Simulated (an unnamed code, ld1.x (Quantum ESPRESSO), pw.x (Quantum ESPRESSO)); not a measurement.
**What a changed setting does to a pw.x run (bcc Au)**

Potential: ultrasoft, ld1.x (Quantum ESPRESSO) 7.5, PBE; core [Xe] 4f14, reference 5d10 6s1 6p0; waves: 6s (bound): rcut 1.50, rcutus 2.05 bohr; 6s channel at 2.85 Ry: rcut 1.50, rcutus 2.05 bohr; 6p (bound, empty): rcut 3.40, rcutus 4.00 bohr; 6p channel at 2.4 Ry: rcut 3.40, rcutus 4.00 bohr; 5d (bound): rcut 1.90, rcutus 2.52 bohr; 5d channel at -0.1 Ry: rcut 1.90, rcutus 2.52 bohr; local part: all-electron potential smoothed inside 2.15 bohr (lloc = -1); core correction: a·sin(br)/r model core inside 1.65 bohr; augmentation: PSQ, inside the norm-conserving radii.

The reference run (k-mesh 14³, cutoffs 40/320 Ry, Fermi–Dirac 0.01 Ry, mixing_beta 0.4, conv_thr 1e-9, no spin) gives 0.89 GPa at 18.006 Å³/atom, where all-electron LAPW gives 0.07 GPa. This run, with its own iteration cap, changes smearing to mp.

```
&control
  calculation='scf', prefix='x', pseudo_dir='./', outdir='./tmp', tstress=.true., disk_io='none'
/
&system
  ibrav=0, nat=1, ntyp=1, ecutwfc=40, ecutrho=320, nbnd=13,
  occupations='smearing', smearing='mp', degauss=0.01
/
&electrons
  conv_thr=1e-09, mixing_beta=0.4, electron_maxstep=60
/
ATOMIC_SPECIES
Au 1.0 Au.UPF
CELL_PARAMETERS angstrom
  -1.65114704 1.65114704 1.65114704
  1.65114704 -1.65114704 1.65114704
  1.65114704 1.65114704 -1.65114704
ATOMIC_POSITIONS crystal
Au 0.0000 0.0000 0.0000
K_POINTS automatic
14 14 14 0 0 0
```

```bash
pw.x < Au.scf.in > Au.scf.out
```

Problem. How does the run end?

Solution. It converges in 10 iterations; the free energy moves by +10.7 meV/atom and the pressure by -0.40 GPa. This scheme is built to cancel the term in the square of the width that Fermi–Dirac smearing leaves in the F of a metal.

```
Message from routine setup:
     using ibrav=0 with symmetry is DISCOURAGED, use correct ibrav instead
     lattice parameter (alat)  =       5.4044  a.u.
     unit-cell volume          =     121.5105 (a.u.)^3
     number of electrons       =        11.00
     number of Kohn-Sham states=           13
     kinetic-energy cutoff     =      40.0000  Ry
     charge density cutoff     =     320.0000  Ry
     scf convergence threshold =      1.0E-09
     Exchange-correlation= PBE
     number of k points=   104  Methfessel-Paxton smearing, width (Ry)=  0.0100
     iteration #  1     ecut=    40.00 Ry     beta= 0.40
     total energy              =     -71.23508391 Ry
     estimated scf accuracy    <       0.06242571 Ry
     iteration #  2     ecut=    40.00 Ry     beta= 0.40
     total energy              =     -71.24546095 Ry
     estimated scf accuracy    <       0.00096191 Ry
     iteration #  3     ecut=    40.00 Ry     beta= 0.40
     total energy              =     -71.24584176 Ry
     estimated scf accuracy    <       0.00040000 Ry
     iteration #  4     ecut=    40.00 Ry     beta= 0.40
     total energy              =     -71.24581424 Ry
     estimated scf accuracy    <       0.00023584 Ry
     iteration #  5     ecut=    40.00 Ry     beta= 0.40
     total energy              =     -71.24584644 Ry
     estimated scf accuracy    <       0.00000042 Ry
     iteration #  6     ecut=    40.00 Ry     beta= 0.40
     total energy              =     -71.24584784 Ry
     estimated scf accuracy    <       0.00000086 Ry
     iteration #  7     ecut=    40.00 Ry     beta= 0.40
     total energy              =     -71.24584787 Ry
     estimated scf accuracy    <       0.00000013 Ry
     iteration #  8     ecut=    40.00 Ry     beta= 0.40
     total energy              =     -71.24584786 Ry
     estimated scf accuracy    <       0.00000004 Ry
     iteration #  9     ecut=    40.00 Ry     beta= 0.40
     total energy              =     -71.24584787 Ry
     estimated scf accuracy    <          1.3E-09 Ry
     iteration # 10     ecut=    40.00 Ry     beta= 0.40
     the Fermi energy is    14.7687 ev
!    total energy              =     -71.24584787 Ry
     estimated scf accuracy    <          5.3E-10 Ry
     smearing contrib. (-TS)   =       0.00003416 Ry
     The total energy is F=E-TS. E is the sum of the following terms:
     one-electron contribution =       7.16187769 Ry
     hartree contribution      =       8.21315967 Ry
     xc contribution           =     -16.05732858 Ry
     ewald contribution        =     -70.56359081 Ry
     convergence has been achieved in  10 iterations
          total   stress  (Ry/bohr**3)                   (kbar)     P=        4.87
     Message from routine punch:
     Nothing written, as per user request (disk_io='none')
```

The run took about 15 s on one core of a shared host (Neoverse-V1, 32 threads, 247 GiB, load 12).
